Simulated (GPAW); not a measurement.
# CoTe (Pm-3m) in GPAW: single point with PBE+U

Aim: the single point of CoTe with PBE+U.

All numbers are computed with GPAW 26.7.0; they aren't measurements. Logs are shortened: lines on timing, memory, paths and dates and some standing lists are left out, and cuts for length are marked. The log counts tension as positive stress, the text compression.

## Step 1: The cell of the first run

It takes space group Pm-3m (No. 221, cubic). Conventional cell: a = 3.493 Å, b = 3.493 Å, c = 3.493 Å, α = 90.00°, β = 90.00°, γ = 90.00°. Around Co (site symmetry m-3m) lie 8 Te at 3.03 Å. Te (site symmetry m-3m) is surrounded by 8 Co at 3.03 Å.

The cell comes from a database or a generator and needn't be the stable form of this composition.

## Step 2: Single point, PBE+U, collinear spin, antiferromagnetic start (the cell as VASP's run set it)

Input file run.py:

```python
from ase.dft.bandgap import bandgap
from ase.io import read, write
from ase.units import GPa
from gpaw import GPAW, PW

atoms = read('POSCAR')
atoms.set_initial_magnetic_moments([2.0, -2.0, 0.0, 0.0])

calc = GPAW(mode=PW(600),
            xc='PBE',
            kpts={'size': (4, 4, 5), 'gamma': True},
            occupations={'name': 'methfessel-paxton', 'order': 0, 'width': 0.05},
            setups={'Co': ':d,7.0'},
            nbands=30,
            convergence={'density': 1e-05, 'energy': 1e-05},
            maxiter=150,
            txt='gpaw.txt')
atoms.calc = calc
energy = atoms.get_potential_energy()
forces = atoms.get_forces()
stress = atoms.get_stress()
calc.write('gs.gpw')
write('result.traj', atoms)
print(f'Energy: {energy:.6f} eV')
print('Forces (eV/A):')
print(forces.round(4))
print('Stress (GPa):', (stress / GPa).round(3))
print('Moments:', calc.get_magnetic_moments().round(3))
print('Fermi level:', round(calc.get_fermi_level(), 4), 'eV')
print(f'Gap: {bandgap(calc)[0]:.4f} eV, direct: {bandgap(calc, direct=True)[0]:.4f} eV')
```

Input file POSCAR:

```
CoTe
1.0
    3.4932793500      3.4932793500      0.0000000000
   -3.4932793500      3.4932793500      0.0000000000
    0.0000000000      0.0000000000      3.4932793500
Co Te
2 2
Direct
    0.0000000000      0.0000000000      0.0000000000
    0.5000000000      0.5000000000      0.0000000000
    0.5000000000      0.0000000000      0.5000000000
    0.0000000000      0.5000000000      0.5000000000
```

Potentials or basis: GPAW PAW data sets (gpaw-data 1.2.1), pw.

The run is started by

```bash
OMP_NUM_THREADS=1 python run.py
```

gpaw.txt:

```text
__  _  _
 | _ |_)|_||  |
 |__||  | ||/\| - 26.7.0

Input parameters:
  mode=PW(ecut=600.0),
  convergence={'density': 1e-05, 'energy': 1e-05},
  kpts=MonkhorstPack(size=(4, 4, 5), gamma=True),
  maxiter=150,
  nbands=30,
  occupations=Occupations(name='methfessel-paxton', order=0, width=0.05),
  setups={'Co': ':d,7.0'},
  xc=XC(name='PBE')

Diagonalizing LCAO Hamiltonian
Converting LCAO to pw mode

        Te       Te
              Co

           Co

Atoms  # Å, Bohr magnetons
|   | symbol |         x |        y |        z |    initial magnetic moments |
|---|--------|-----------|----------|----------|-----------------------------|
| 0 |     Co |  0.000000 | 0.000000 | 0.000000 | ( 0.0000,  0.0000,  2.0000) |
| 1 |     Co |  0.000000 | 3.493279 | 0.000000 | ( 0.0000,  0.0000, -2.0000) |
| 2 |     Te |  1.746640 | 1.746640 | 1.746640 | ( 0.0000,  0.0000,  0.0000) |
| 3 |     Te | -1.746640 | 1.746640 | 1.746640 | ( 0.0000,  0.0000,  0.0000) |

Unit cell  # Å
| periodic |         x |        y |        z |  lengths |    angles |
|----------|-----------|----------|----------|----------|-----------|
|      yes |  3.493279 | 3.493279 | 0.000000 | 4.940243 | 90.000000 |
|      yes | -3.493279 | 3.493279 | 0.000000 | 4.940243 | 90.000000 |
|      yes |  0.000000 | 0.000000 | 3.493279 | 3.493279 | 90.000000 |

Number of symmetries: 16
Symmetry operations  # r_c * U_cc + t_c -> r_c
|    | kind |            matrix            |
|----|------|------------------------------|
|  0 |  E   |  1, 0, 0,  0, 1, 0,  0, 0, 1 |
|  1 |  σ   |  1, 0, 0,  0, 1, 0,  0, 0,-1 |
|  2 |  σ   |  1, 0, 0,  0,-1, 0,  0, 0, 1 |
|  3 |  C2  |  1, 0, 0,  0,-1, 0,  0, 0,-1 |
|  4 |  σ   |  0, 1, 0,  1, 0, 0,  0, 0, 1 |
|  5 |  C2  |  0, 1, 0,  1, 0, 0,  0, 0,-1 |
|  6 |  C4  |  0, 1, 0, -1, 0, 0,  0, 0, 1 |
|  7 |  S4  |  0, 1, 0, -1, 0, 0,  0, 0,-1 |
|  8 |  C4  |  0,-1, 0,  1, 0, 0,  0, 0, 1 |
|  9 |  S4  |  0,-1, 0,  1, 0, 0,  0, 0,-1 |
| 10 |  σ   |  0,-1, 0, -1, 0, 0,  0, 0, 1 |
| 11 |  C2  |  0,-1, 0, -1, 0, 0,  0, 0,-1 |
| 12 |  σ   | -1, 0, 0,  0, 1, 0,  0, 0, 1 |
| 13 |  C2  | -1, 0, 0,  0, 1, 0,  0, 0,-1 |
| 14 |  C2  | -1, 0, 0,  0,-1, 0,  0, 0, 1 |
| 15 |  i   | -1, 0, 0,  0,-1, 0,  0, 0,-1 |

BZ-sampling:
  Number of BZ points: 80
  Number of IBZ points: 18

  Monkhorst-Pack size: [4, 4, 5]
  Monkhorst-Pack shift: [0.125, 0.125, 0.0]

K-points  # in reciprocal-cell coordinates
|     |                                coordinates |     weight |
|-----|--------------------------------------------|------------|
|   0 | (  0.00000000,   0.00000000,   0.00000000) | 0.01250000 |
|   1 | (  0.00000000,   0.00000000,   0.20000000) | 0.02500000 |
|   2 | (  0.00000000,   0.00000000,   0.40000000) | 0.02500000 |
|   3 | (  0.25000000,   0.00000000,   0.00000000) | 0.05000000 |
|   4 | (  0.25000000,   0.00000000,   0.20000000) | 0.10000000 |
|   5 | (  0.25000000,   0.00000000,   0.40000000) | 0.10000000 |
|   6 | (  0.25000000,   0.25000000,   0.00000000) | 0.05000000 |
|   7 | (  0.25000000,   0.25000000,   0.20000000) | 0.10000000 |
|   8 | (  0.25000000,   0.25000000,   0.40000000) | 0.10000000 |
|   9 | (  0.50000000,   0.00000000,   0.00000000) | 0.02500000 |
| ... |                                            |            |
|  17 | (  0.50000000,   0.50000000,   0.40000000) | 0.02500000 |

Plane wave coefficients: 2862
Cutoff: 600.0 eV

Spin-components: 2 (collinear spins)
Bands:           30
Projectors:      22
Spin-degeneracy: 1
Datatype:        complex128

Parallelization:
  kpt:    1
  domain: 1
  band:   1

Density:
  Valence electrons: 30.0
  Components: 2
  Grid points: [28 28 20]
  Charge: 0.0  # |e|

Potential:
  Grid points: [28 28 20]

species:
  Co:
    name:    Cobalt
    Z:       27.0
    valence: 9
    core:    18
    charge:  0.0  # [|e|]
    Hubbard: {U: 7.0,  # eV
              l: 2,
              scale: True}
    compensation charges:
      type: gauss
      rc: 0.32  # [Å]
      lmax: 2
    cutoffs:
      filter: 1.87  # [Å]
      core: 2.55  # [Å]
    projectors
    | kind |    occ | energy [eV] | rcut [Å] |
    |------|--------|-------------|----------|
    |   4s |  2.000 |      -5.469 |    1.005 |
    |   4p |  0.000 |      -1.277 |    1.058 |
    |   3d |  7.000 |      -8.205 |    1.005 |
    |    s |        |      21.742 |    1.005 |
    |    p |        |      25.934 |    1.058 |
    |    d |        |      19.007 |    1.005 |

    Using partial waves for Co as LCAO basis

  Te:
    name:    Tellurium
    Z:       52.0
    valence: 6
    core:    46
    charge:  0.0  # [|e|]
    compensation charges:
      type: gauss
      rc: 0.36  # [Å]
      lmax: 2
    cutoffs:
      filter: 2.09  # [Å]
      core: 3.17  # [Å]
    projectors
    | kind |    occ | energy [eV] | rcut [Å] |
    |------|--------|-------------|----------|
    |   5s |  2.000 |     -15.089 |    1.180 |
    |   5p |  4.000 |      -5.955 |    1.196 |
    |    s |        |      12.123 |    1.180 |
    |    p |        |      21.256 |    1.196 |
    |    d |        |       0.000 |    1.238 |

    Using partial waves for Te as LCAO basis

Reference energy: -445386.786679  # eV

eigensolver:
  PPCG
  Converge bands: occupied
  niter=2

density mixing:
  MSR1-Mixer
  Pratt-step length: 0.05
  Maximum mixing coefficient: 0.75
  Old densities: 10
  SVD Regularization: 0.005
  Good broyden scale: 1.0
  Trust region scale: 1.0
  Backstep threshold: 4.0
  History deletion threshold: 6.0
  Fourier metric: weight=20.0, sigma=0.015

occupation numbers:
  Methfessel-Paxton:
    width: 0.0500  # eV
    order: 0

poisson solver:
  ecut: 4800.0  # eV

xc functional:
  name: PBE with 2 nearest neighbor stencil

convergence criteria:
- Maximum integral of absolute [dens]ity change: 1e-05 electrons / valence electron
- Maximum [total energy] change in last 3 cyles: 1e-05 eV / valence electron
- Maximum integral of absolute [eigenst]ate change: 4e-08 eV^2 / valence electron
maximum number of iterations: 150

SCF iterations
|iter     | |      energy | eigst |  dens |  magmom |
|---------|-|-------------|-------|-------|---------|
|iter:   1| |  -14.944418 | +0.02 |       |  +0.0000|
|iter:   2| |  -10.978822 | -1.34 | -0.50 |  -0.0000|
|iter:   3| |   -9.999027 | -1.50 | -0.83 |  -0.0000|
|iter:   4| |  -10.126161 | -2.80 | -1.21 |  -0.0000|
|iter:   5| |  -12.403670 | -1.31 | -1.23 |  +0.0001|
|iter:   6| |  -15.272000 | -1.28 | -1.20 |  -0.0004|
|iter:   7| |  -15.573691 | -2.48 | -1.32 |  +0.0010|
|iter:   8| |  -16.246058 | -1.45 | -1.37 |  -0.0039|
|iter:   9| |  -16.296496 | -2.63 | -1.72 |  +0.0027|
|iter:  10| |  -16.295610 | -3.70 | -1.73 |  -0.0022|
|iter:  11| |  -16.286092 | -3.15 | -1.85 |  -0.0002|
|iter:  12| |  -16.286279 | -3.86 | -2.10 |  -0.0001|
|iter:  13| |  -16.287204 | -4.09 | -2.45 |  -0.0000|
|iter:  14| |  -16.288717 | -4.30 | -2.82 |  -0.0001|
|iter:  15| |  -16.288740 | -5.96 | -3.39 |  -0.0001|
|iter:  16| |  -16.288743c| -6.78 | -3.79 |  -0.0000|
|iter:  17| |  -16.288744c| -7.72c| -4.26 |  -0.0000|
|iter:  18| |  -16.288744c| -8.09c| -4.67 |  -0.0000|
|iter:  19| |  -16.288744c| -8.45c| -5.06c|  -0.0000|

Converged in 19 steps
Energy contributions relative to reference atoms: (reference = -445386.786679)

Energy contributions:
  Kinetic:          89.642368
  Coulomb:         -74.012944
  Zero:             -0.266747
  External:          0.000000
  Xc:              -31.647926
  Entropy:          -0.006991
  Spinorbit:         0.000000
  ----------------------------
  Free energy:     -16.292240
  Extrapolated:    -16.288744

dipole moment: (0.000000, -48.340119, -18.527801)  # |e|*Ang

Total magnetic moment: (0.000000, 0.000000, -0.000006)

Local magnetic moments
|        x |        y |         z |
|----------|----------|-----------|
| 0.000000 | 0.000000 |  2.693706 |  # Co   0
| 0.000000 | 0.000000 | -2.693706 |  # Co   1
| 0.000000 | 0.000000 | -0.000001 |  # Te   2
| 0.000000 | 0.000000 | -0.000001 |  # Te   3

Fermi level: 8.560
Eigenvalues  # (at kpt = [0.000, 0.000, 0.000])
| band index |      eig [eV] | occ [0-1] |      eig [eV] | occ [0-1] |
|------------|---------------|-----------|---------------|-----------|
|          0 |        -4.994 |     1.000 |        -4.994 |     1.000 |
|        ... |               |           |               |           |
|          7 |         2.819 |     1.000 |         2.819 |     1.000 |
|          8 |         3.115 |     1.000 |         3.115 |     1.000 |
|          9 |         3.178 |     1.000 |         3.178 |     1.000 |
|         10 |         3.178 |     1.000 |         3.178 |     1.000 |
|         11 |         6.892 |     1.000 |         6.892 |     1.000 |
|         12 |         7.499 |     1.000 |         7.499 |     1.000 |
[... 8 lines left out ...]
|         21 |        13.190 |     0.000 |        13.190 |     0.000 |
|         22 |        16.064 |     0.000 |        16.064 |     0.000 |
|        ... |               |           |               |           |
|         29 |        20.051 |     0.000 |        20.051 |     0.000 |

No gap
No difference between direct/indirect transitions

Forces  # eV/Ang
|        x |        y |       z |
|----------|----------|---------|
|  0.00000 | -0.00000 | 0.00000 |  # Co   0
|  0.00000 | -0.00000 | 0.00000 |  # Co   1
|  0.00000 | -0.00000 | 0.00000 |  # Te   2
| -0.00000 |  0.00000 | 0.00000 |  # Te   3

Stress tensor  # eV/Ang^3
|         x |         y |         z |
|-----------|-----------|-----------|
| -0.037582 | -0.000000 |  0.000000 |
| -0.000000 | -0.037582 |  0.000000 |
|  0.000000 |  0.000000 | -0.028440 |

# Writing to gs.gpw (mode='')
```

It took 96 s on 1 thread of Intel Xeon Platinum 8259CL at 2.50GHz (Skylake/Cascade Lake), shared host; peak memory 0.23 GiB.

Results:

```
Free energy            : -16.2922 eV
Pressure               : 5.5 GPa
Band gap on the k mesh : none (metal or under the smearing width)
Net moment             : 0.00 μB per cell
Site moments           : Co +2.69, -2.69; Te -0.00 μB
```

Caveat: the U is typed as a test and isn't derived for this compound. Spin-orbit coupling is left out, which matters for the levels of Te.
